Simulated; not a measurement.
# Al: one candidate of a structure search

Aim: relax a trial structure of Al and see where it ends.

Method: DFT PBE, scalar-relativistic, plane waves, PAW.

## Step 1: The structure to begin with

Symmetry: P4/mmm, No. 123, tetragonal system. The conventional cell has a = 2.306 Å, b = 2.306 Å, c = 3.530 Å, α = 90.00°, β = 90.00°, γ = 90.00°. Al (site symmetry 4/mmm) is surrounded by 4 Al at 2.31 Å.

Structure file:

```
Al
1.0
     2.30584    0.00000    0.00000
     0.00000    2.30584    0.00000
     0.00000    0.00000    3.53007
Al
1
Cartesian
  0.0000 0.0000 0.0000
```

Recipe of the guess: random cell by space group and Wyckoff sites (P4/mmm, No. 123). Its size is a rough estimate.

## Step 2: A first look at the guess

File input.yaml:

```yaml
crystal:
  lattice:
    - [2.30583521, 0.0, 0.0]
    - [0.0, 2.30583521, 0.0]
    - [0.0, 0.0, 3.53006991]
  atoms:
    - { symbol: Al, position: [0.0, 0.0, 0.0] }
basis:
  ecutwfc: 420
kpoints:
  mp_grid: { grid: [8, 8, 6] }
hamiltonian:
  xc: pbe
scf:
  occupations: { method: gaussian, width: 0.1 }
  lower_state_search: "off"
output:
  forces: true
  stress: true
  eigenvalues: true
```

On the command line:

```bash
> dft run input.yaml --threads 1 --pin off --max-ram 2048MiB --backend cpu --events-out ev --progress --plain --runs-dir out
```

Standard output:

```text
[... 28 lines left out ...]
SCF 1 converged in 6 iterations: F = -536.109997 eV  dr2 = 3.86e-9
SCF converged after 6 iterations
Free energy (F): -536.109997 eV
Harris-Foulkes:  -536.109997 eV  (|F-HF|=2.20e-9)
Internal energy: -536.104595 eV  (E = F + TS)
E sigma→0 (E₀):  -536.107296 eV
Entropy (-TS):   -0.005402 eV (-5.402 meV/atom)
Fermi energy:    6.325731 eV
--- Per-component energies (eV) ---
  E_band       = 5.818857
  E_kinetic    = 24.098836
  E_local      = -2.805096  (includes V_loc(G=0)·N_el)
  E_nonlocal   = 12.291053
  E_hartree    = 2.804823
  E_xc         = -39.906530
  E_vxc        = -29.073155  (∫ρ·V_xc dr)
  E_paw        = -468.050453  (= ΣΔE_a)
  E_vpaw       = -4.302255  (= ΣTr[D̂ρ^β])
  E_aug_tail   = -0.000003  (compensation charges beyond the density's cutoff)
  E_ewald      = -64.537226
  E_smearing   = -0.005402  (= −TS)
  E_closure    = -0.000000  (closes the sum)
  Σ components = -536.109997   (vs F -536.109997, Δ=0.00e0)
--- Forces (eV/Å), atoms counted from 1 ---
  atom   1  Al     0.00000000     0.00000000     0.00000000
  max |Σ_I F_I| component: 3.08e-32 eV/Å
--- Stress (GPa, compression-positive) ---
       44.952189       0.000000       0.000000
        0.000000      44.952189       0.000000
        0.000000       0.000000      -8.775764
  P = ⅓ Tr σ = 27.0429 GPa (270.429 kbar)
--- Band table (eV; the first three rows and the last of 60) ---
  k-point 0: bands = ["-4.3070", "7.0271", "9.3257", "16.9550", "22.0694", "22.0694"]
  k-point 1: bands = ["-4.0665", "4.7621", "12.1942", "17.0367", "22.2507", "22.2507"]
  k-point 2: bands = ["-3.4564", "2.4173", "16.3844", "17.2092", "22.7002", "22.7002"]
  k-point 59: bands = ["8.5144", "8.5144", "9.4679", "13.8247", "14.1373", "14.1373"]
```

Wall time 0.44 s (1 thread of Arm Neoverse V2, shared host); peak memory 0.24 GiB.

From the probe: pressure 27.0 GPa, largest force 0.00 eV/Å, gap on this mesh none (metal). A guess like this is first relaxed loosely on the coarse mesh.

## Step 3: Rough relaxation on the coarse mesh

input.yaml: that of step 2 with these lines changed.

```diff
@@ -20 +20,6 @@
   eigenvalues: true
+relax:
+  adjacent_minimum: "off"
+  f_tol: 0.04
+  max_steps: 70
+  cell: { stress_tol: 0.4 }
```

On the command line:

```bash
> dft run input.yaml --threads 1 --pin off --max-ram 2048MiB --backend cpu --events-out ev --progress --plain --runs-dir out
```

Standard output:

```text
Warning: RAYON_NUM_THREADS=1 ignored (pool sized by the plan → 1); use --threads N
Engine: dft, aarch64-unknown-linux-gnu
Pseudopotentials: kind: paw
Pseudopotential: Al, paw, valence charge 3, recommended cutoff 420 eV (normal), Al.paw
Functional definition: PBE
  parameter kappa = 0.804
  parameter beta = 0.06672455060314922
  exchange = pbe_x(kappa = kappa, mu = beta*pi^2/3)
  correlation = pbe_c(beta = beta)
Crystal: 1 atoms, lattice volume = 18.769 Å³
Basis set: ecut = 420 eV, 375 PW (Γ), exchange–correlation on 32×32×48 points (8 copies of the dense FFT grid, shifted against one another)
Bands: 6, of which v1, the nominal top of the filled ones, is band 2 counted from 1 (1 counted from 0)
Symmetry: 16 space group operations
Space group: P4/mmm (ITA 123), of the structure as read, at distance tolerance 2.7e-5 Å
k-points: 60 of 384
Non-local potential: Al, projectors of the file, l = 0: 2, l = 1: 2, l = 2: 1
PAW form: soft (Blöchl's): semilocal exchange-correlation on the pseudo side does not see the compensation charge
PAW one-centre angular grid: Al, 110 points (default); XC on 64 Gauss nodes
Initial density: superposition of atomic densities (neutral atoms: chi_scale 0, normalization atom), corrected by the library's trained network
Initial wavefunctions: pseudopotential atomic-orbital guess
Functional: x = pbe(κ = 0.804, μ = 0.2195149727645171), c = pbe(β = 0.06672455060314922)
SCF iter   1: F=—  HF=-536.110396 eV  |F-HF|=—  |Δ(HF+E_count)|=         —  Δρ=3.03e-3  dr2=1.84e-3  ethr=1.77e-3  ⟨swp⟩=5.2  Hψ=3367  notcnv=0
preconditioner: auto → none  [metal: Δε(μ)=0.114 eV  Ē_g=12.865 eV  σ=0.100 eV  W_gap=0.48  n_scr=2 (ndim 8)  ℏωp=14.8 eV  f_vac=0.000  D(μ)=1.05/eV (n_scr^D=6)  sad-step TF]
SCF iter   2: F=—  HF=-536.110212 eV  |F-HF|=—  |Δ(HF+E_count)|=   1.85e-4  Δρ=1.95e-3  dr2=7.79e-4  ethr=6.12e-5  ⟨swp⟩=1.0  Hψ=840  notcnv=0
SCF iter   3: F=—  HF=-536.110083 eV  |F-HF|=—  |Δ(HF+E_count)|=   1.28e-4  Δρ=2.61e-4  dr2=2.39e-5  ethr=2.60e-5  ⟨swp⟩=1.5  Hψ=404  notcnv=0
SCF iter   4: F=—  HF=-536.109998 eV  |F-HF|=—  |Δ(HF+E_count)|=   8.56e-5  Δρ=6.80e-5  dr2=1.42e-6  ethr=7.97e-7  ⟨swp⟩=1.2  Hψ=389  notcnv=0
SCF iter   5: F=—  HF=-536.109997 eV  |F-HF|=—  |Δ(HF+E_count)|=   3.00e-7  Δρ=1.89e-5  dr2=1.23e-7  ethr=4.74e-8  ⟨swp⟩=1.6  Hψ=420  notcnv=0
SCF iter   6: F=-536.109997 eV  HF=-536.109997 eV  |F-HF|=2.20e-9  |Δ(HF+E_count)|=   3.62e-8  Δρ=3.31e-6  dr2=3.86e-9  ethr=3.33e-9  ⟨swp⟩=4.2  Hψ=1003  notcnv=0
SCF 1 converged in 6 iterations: F = -536.109997 eV  dr2 = 3.86e-9
relax step   1: F+E_penalty+E_count = -536.10999739 eV  Δ(F+E_penalty+E_count) = +0.000e0 eV  max|allowed force component| = 0.000e0 eV/Å  Δτ_max = 0.0000 Å  P = +27.043 GPa  Ω = 18.769 Å³  (6 SCF iters, dr2 threshold 1.00e-7 eV, accepted)
Crystal: 1 atoms, lattice volume = 20.092 Å³
Basis set: ecut = 420 eV, 371 PW (Γ), exchange–correlation on 32×32×48 points (8 copies of the dense FFT grid, shifted against one another)
Initial density: handed on by an earlier stage of this run
Initial wavefunctions: those handed on with the density
iter 1 solved again at ethr=4.42e-4 eV; its pass at ethr=3.10e-3 eV (dr2=1.33e-2 eV) is discarded
SCF iter   1: F=—  HF=-536.551194 eV  |F-HF|=—  |Δ(HF+E_count)|=         —  Δρ=6.37e-3  dr2=1.29e-2  ethr=4.42e-4  ⟨swp⟩=1.0  Hψ=4052  notcnv=0
preconditioner: auto → none  [metal: Δε(μ)=0.039 eV  Ē_g=12.213 eV  σ=0.100 eV  W_gap=0.21  n_scr=2 (ndim 8)  ℏωp=14.3 eV  f_vac=0.000  D(μ)=0.96/eV (n_scr^D=6)]
SCF iter   2: F=—  HF=-536.545603 eV  |F-HF|=—  |Δ(HF+E_count)|=   5.59e-3  Δρ=2.21e-3  dr2=1.09e-3  ethr=4.31e-4  ⟨swp⟩=1.1  Hψ=367  notcnv=0
SCF iter   3: F=—  HF=-536.544920 eV  |F-HF|=—  |Δ(HF+E_count)|=   6.83e-4  Δρ=4.39e-4  dr2=3.45e-5  ethr=3.63e-5  ⟨swp⟩=1.1  Hψ=364  notcnv=0
SCF iter   4: F=—  HF=-536.544767 eV  |F-HF|=—  |Δ(HF+E_count)|=   1.53e-4  Δρ=2.68e-5  dr2=1.48e-7  ethr=1.15e-6  ⟨swp⟩=1.5  Hψ=396  notcnv=0
SCF iter   5: F=-536.544767 eV  HF=-536.544767 eV  |F-HF|=1.07e-9  |Δ(HF+E_count)|=   2.01e-8  Δρ=2.50e-6  dr2=2.57e-9  ethr=3.33e-9  ⟨swp⟩=4.7  Hψ=1871  notcnv=0
SCF 2 converged in 5 iterations: F = -536.544767 eV  dr2 = 2.57e-9
relax step   2: F+E_penalty+E_count = -536.54476703 eV  Δ(F+E_penalty+E_count) = -4.348e-1 eV  max|allowed force component| = 0.000e0 eV/Å  Δτ_max = 0.0000 Å  P = +14.485 GPa  Ω = 20.092 Å³  energy of the carried Pulay correction = -4.335e-4 eV  (5 SCF iters, dr2 threshold 1.00e-7 eV, accepted)
Crystal: 1 atoms, lattice volume = 20.803 Å³
Basis set: ecut = 420 eV, 403 PW (Γ), exchange–correlation on 32×32×48 points (8 copies of the dense FFT grid, shifted against one another)
iter 1 solved again at ethr=3.84e-4 eV; its pass at ethr=3.10e-3 eV (dr2=1.15e-2 eV) is discarded
SCF iter   1: F=—  HF=-536.851985 eV  |F-HF|=—  |Δ(HF+E_count)|=         —  Δρ=5.47e-3  dr2=1.14e-2  ethr=3.84e-4  ⟨swp⟩=1.0  Hψ=4108  notcnv=0
preconditioner: auto → none  [insulator: Δε(μ)=0.201 eV  Ē_g=11.872 eV  σ=0.100 eV  W_gap=0.61  n_scr=2 (ndim 8)  ℏωp=14.1 eV  f_vac=0.000  D(μ)=0.62/eV (n_scr^D=2)  ε∞_Penn≈2.4]
SCF iter   2: F=—  HF=-536.847566 eV  |F-HF|=—  |Δ(HF+E_count)|=   4.42e-3  Δρ=1.40e-3  dr2=5.16e-4  ethr=3.79e-4  ⟨swp⟩=1.1  Hψ=367  notcnv=0
SCF iter   3: F=—  HF=-536.847255 eV  |F-HF|=—  |Δ(HF+E_count)|=   3.12e-4  Δρ=3.16e-4  dr2=1.74e-5  ethr=1.72e-5  ⟨swp⟩=1.4  Hψ=391  notcnv=0
SCF iter   4: F=—  HF=-536.847196 eV  |F-HF|=—  |Δ(HF+E_count)|=   5.85e-5  Δρ=1.92e-5  dr2=1.24e-7  ethr=5.81e-7  ⟨swp⟩=1.8  Hψ=436  notcnv=0
SCF iter   5: F=-536.847196 eV  HF=-536.847196 eV  |F-HF|=3.44e-10  |Δ(HF+E_count)|=   2.17e-8  Δρ=2.11e-6  dr2=6.40e-10  ethr=3.33e-9  ⟨swp⟩=4.5  Hψ=1867  notcnv=0
SCF 3 converged in 5 iterations: F = -536.847196 eV  dr2 = 6.40e-10
relax step   3: F+E_penalty+E_count = -536.84719620 eV  Δ(F+E_penalty+E_count) = -3.024e-1 eV  max|allowed force component| = 0.000e0 eV/Å  Δτ_max = 0.0000 Å  P = +5.824 GPa  Ω = 20.803 Å³  energy of the carried Pulay correction = -6.668e-4 eV  (5 SCF iters, dr2 threshold 1.00e-7 eV, accepted)
[... from here on, the SCF cycles and remarks between the steps are left out ...]
relax step   4: F+E_penalty+E_count = -536.99028676 eV  Δ(F+E_penalty+E_count) = -1.431e-1 eV  max|allowed force component| = 0.000e0 eV/Å  Δτ_max = 0.0000 Å  P = +2.243 GPa  Ω = 20.709 Å³  energy of the carried Pulay correction = -6.558e-4 eV  (5 SCF iters, dr2 threshold 1.00e-7 eV, accepted)
relax step   5: F+E_penalty+E_count = -537.06584426 eV  Δ(F+E_penalty+E_count) = -7.556e-2 eV  max|allowed force component| = 0.000e0 eV/Å  Δτ_max = 0.0000 Å  P = +0.816 GPa  Ω = 20.256 Å³  energy of the carried Pulay correction = -5.349e-4 eV  (5 SCF iters, dr2 threshold 1.00e-7 eV, accepted)
relax step   6: F+E_penalty+E_count = -537.07728942 eV  Δ(F+E_penalty+E_count) = -1.145e-2 eV  max|allowed force component| = 0.000e0 eV/Å  Δτ_max = 0.0000 Å  P = +0.392 GPa  Ω = 20.306 Å³  energy of the carried Pulay correction = -5.562e-4 eV  (5 SCF iters, dr2 threshold 1.00e-7 eV, accepted)
relax step   7: F+E_penalty+E_count = -537.09515671 eV  Δ(F+E_penalty+E_count) = -1.787e-2 eV  max|allowed force component| = 0.000e0 eV/Å  Δτ_max = 0.0000 Å  P = -0.086 GPa  Ω = 20.306 Å³  energy of the carried Pulay correction = -5.651e-4 eV  (5 SCF iters, dr2 threshold 1.00e-7 eV, accepted)
relax step   8: F+E_penalty+E_count = -537.10424981 eV  Δ(F+E_penalty+E_count) = -9.093e-3 eV  max|allowed force component| = 0.000e0 eV/Å  Δτ_max = 0.0000 Å  P = -0.236 GPa  Ω = 20.193 Å³  energy of the carried Pulay correction = -5.407e-4 eV  (5 SCF iters, dr2 threshold 1.00e-7 eV, accepted)
relax step   9: F+E_penalty+E_count = -537.10501253 eV  Δ(F+E_penalty+E_count) = -7.627e-4 eV  max|allowed force component| = 0.000e0 eV/Å  Δτ_max = 0.0000 Å  P = -0.009 GPa  Ω = 20.058 Å³  energy of the carried Pulay correction = -4.971e-4 eV  (4 SCF iters, dr2 threshold 1.00e-7 eV, accepted)
relax step  10: F+E_penalty+E_count = -537.11456593 eV  Δ(F+E_penalty+E_count) = -9.553e-3 eV  max|allowed force component| = 0.000e0 eV/Å  Δτ_max = 0.0000 Å  P = +0.342 GPa  Ω = 20.058 Å³  stress off target by 5.88e-1 GPa  SCF on the basis re-selected at this cell (its energy is not comparable with the rows above)  (4 SCF iters)
relax step  11: F+E_penalty+E_count = -537.11473207 eV  Δ(F+E_penalty+E_count) = -1.661e-4 eV  max|allowed force component| = 0.000e0 eV/Å  Δτ_max = 0.0000 Å  P = -0.058 GPa  Ω = 20.235 Å³  energy of the carried Pulay correction = -5.897e-5 eV  (4 SCF iters, dr2 threshold 1.00e-7 eV, accepted)
iter 1 solved again at ethr=1.77e-8 eV; its pass at ethr=3.10e-3 eV (dr2=5.31e-7 eV) is discarded
SCF iter   1: F=—  HF=-537.114777 eV  |F-HF|=—  |Δ(HF+E_count)|=         —  Δρ=1.44e-5  dr2=3.68e-8  ethr=1.77e-8  ⟨swp⟩=3.1  Hψ=4329  notcnv=0
preconditioner: auto → none  [metal: Δε(μ)=0.066 eV  Ē_g=11.869 eV  σ=0.100 eV  W_gap=0.34  n_scr=0 (ndim 8)  ℏωp=14.3 eV  f_vac=0.000  D(μ)=0.45/eV (n_scr^D=0)]
SCF iter   2: F=—  HF=-537.114788 eV  |F-HF|=—  |Δ(HF+E_count)|=   1.15e-5  Δρ=4.29e-6  dr2=9.28e-10  ethr=1.23e-9  ⟨swp⟩=1.9  Hψ=455  notcnv=0
SCF iter   3: F=-537.114788 eV  HF=-537.114788 eV  |F-HF|=2.42e-9  |Δ(HF+E_count)|=   4.61e-9  Δρ=2.43e-6  dr2=2.02e-10  ethr=2.13e-11  ⟨swp⟩=3.5  Hψ=1000  notcnv=0
SCF 12 converged in 3 iterations: F = -537.114788 eV  dr2 = 2.02e-10
relax step  12: F+E_penalty+E_count = -537.11478835 eV  Δ(F+E_penalty+E_count) = -5.628e-5 eV  max|allowed force component| = 0.000e0 eV/Å  Δτ_max = 0.0000 Å  P = -0.057 GPa  Ω = 20.235 Å³  stress off target by 1.51e-1 GPa  SCF on the basis re-selected at this cell (its energy is not comparable with the rows above)  (3 SCF iters)
basis re-selected at this cell: Δ(F+E_penalty+E_count) = -5.628e-5 eV, ΔP = +0.001 GPa vs the last step (what re-selecting the basis moved, of the pressure what is left beyond the Pulay correction that the steps carried, after the strain that the cell walked since its last selection, with what the two solves' SCF thresholds leave and, on support functions, any second-order correction that the steps lacked; it is no measure of the basis error at this ecutwfc). This SCF's stress stands 1.51e-1 GPa from its target on what of the cell is left free (relax.cell.stress_tol is 4.00e-1 GPa) and its largest allowed force component is 0.00e0 eV/Å (relax.f_tol is 4.00e-2 eV/Å): within both
SCF converged after 3 iterations
Free energy (F): -537.114788 eV
Harris-Foulkes:  -537.114788 eV  (|F-HF|=2.42e-9)
Internal energy: -537.112559 eV  (E = F + TS)
E sigma→0 (E₀):  -537.113673 eV
Entropy (-TS):   -0.002230 eV (-2.230 meV/atom)
Fermi energy:    5.547462 eV
--- Per-component energies (eV) ---
  E_band       = 5.584440
  E_kinetic    = 20.859086
  E_local      = 4.254031  (includes V_loc(G=0)·N_el)
  E_nonlocal   = 10.882163
  E_hartree    = 0.444542
  E_xc         = -38.721778
  E_vxc        = -27.595137  (∫ρ·V_xc dr)
  E_paw        = -467.371923  (= ΣΔE_a)
  E_vpaw       = -3.704779  (= ΣTr[D̂ρ^β])
  E_aug_tail   = -0.000002  (compensation charges beyond the density's cutoff)
  E_ewald      = -67.458678
  E_smearing   = -0.002230  (= −TS)
  E_closure    = 0.000000  (closes the sum)
  Σ components = -537.114788   (vs F -537.114788, Δ=0.00e0)
--- Forces (eV/Å), atoms counted from 1 ---
  atom   1  Al    -0.00000000     0.00000000     0.00000000
  max |Σ_I F_I| component: 3.08e-33 eV/Å
--- Stress (GPa, compression-positive) ---
       -0.150860       0.000000       0.000000
        0.000000      -0.150860       0.000000
        0.000000       0.000000       0.129512
  P = ⅓ Tr σ = -0.0574 GPa (-0.574 kbar)
--- Band table (eV; the first three rows and the last of 60) ---
  k-point 0: bands = ["-3.9527", "13.3525", "13.6440", "14.3937", "14.3937", "15.2365"]
  k-point 1: bands = ["-3.3900", "9.4187", "13.8247", "14.8660", "14.8660", "17.9301"]
  k-point 2: bands = ["-1.7236", "4.8554", "15.0794", "16.2715", "16.2715", "20.0349"]
  k-point 59: bands = ["8.2608", "8.5149", "8.5149", "11.0708", "11.0708", "11.2681"]
--- Relaxed structure (10 steps of the walk, 10 accepted, 2 SCFs on fresh bases) ---
  F+E_penalty+E_count = -537.11478835 eV   max|allowed force component| = 0.000e0 eV/Å   (the final SCF, on the basis selected at the relaxed cell)
  cell:  # Å, volume = 20.2346 Å³
    - [2.7443614309498123, 0.0, 0.0]
    - [0.0, 2.7443614309498123, 0.0]
    - [0.0, 0.0, 2.686659314104271]
  atoms:
    - { symbol: Al, position: [0.0, 0.0, 0.0] }
```

It took 5.9 s on 1 thread of Arm Neoverse V2, shared host; peak memory 0.25 GiB.

The steps of the relaxation:

| step | E - E(step 1) (eV/cell) | largest force component (eV/Å) | pressure (GPa) | volume (Å³) |
| --- | --- | --- | --- | --- |
| 1 | 0.0000 | 0.0000 | 27.04 | 18.77 |
| 2 | -0.4348 | 0.0000 | 14.49 | 20.09 |
| 3 | -0.7372 | 0.0000 | 5.82 | 20.80 |
| 4 | -0.8803 | 0.0000 | 2.24 | 20.71 |
| 5 | -0.9558 | 0.0000 | 0.82 | 20.26 |
| 6 | -0.9673 | 0.0000 | 0.39 | 20.31 |
| 7 | -0.9852 | 0.0000 | -0.09 | 20.31 |
| 8 | -0.9943 | 0.0000 | -0.24 | 20.19 |
| 9 | -0.9950 | 0.0000 | -0.01 | 20.06 |
| 10 | -1.0046 | 0.0000 | 0.34 | 20.06 |
| 11 | -1.0047 | 0.0000 | -0.06 | 20.23 |
| 12 | -1.0048 | 0.0000 | -0.06 | 20.23 |

Step 1 is the start. Steps 10, 12 each repeat the geometry before them on a plane-wave basis chosen anew, so the energy can jump there without any move.

|  | before | after | change |
| --- | --- | --- | --- |
| a (Å) | 2.306 | 2.744 | +19.0 % |
| b (Å) | 2.306 | 2.744 | +19.0 % |
| c (Å) | 3.530 | 2.687 | -23.9 % |
| volume (Å³/atom) | 18.77 | 20.23 | +7.8 % |
| shortest distance (Å) | 2.306 | 2.687 | +16.5 % |
| space group (0.01 Å) | P4/mmm | P4/mmm | same |

Forces and stress were held to the start's 16 operations: a distortion of lower symmetry was not tested.

(Continued in part 2 of 2.)
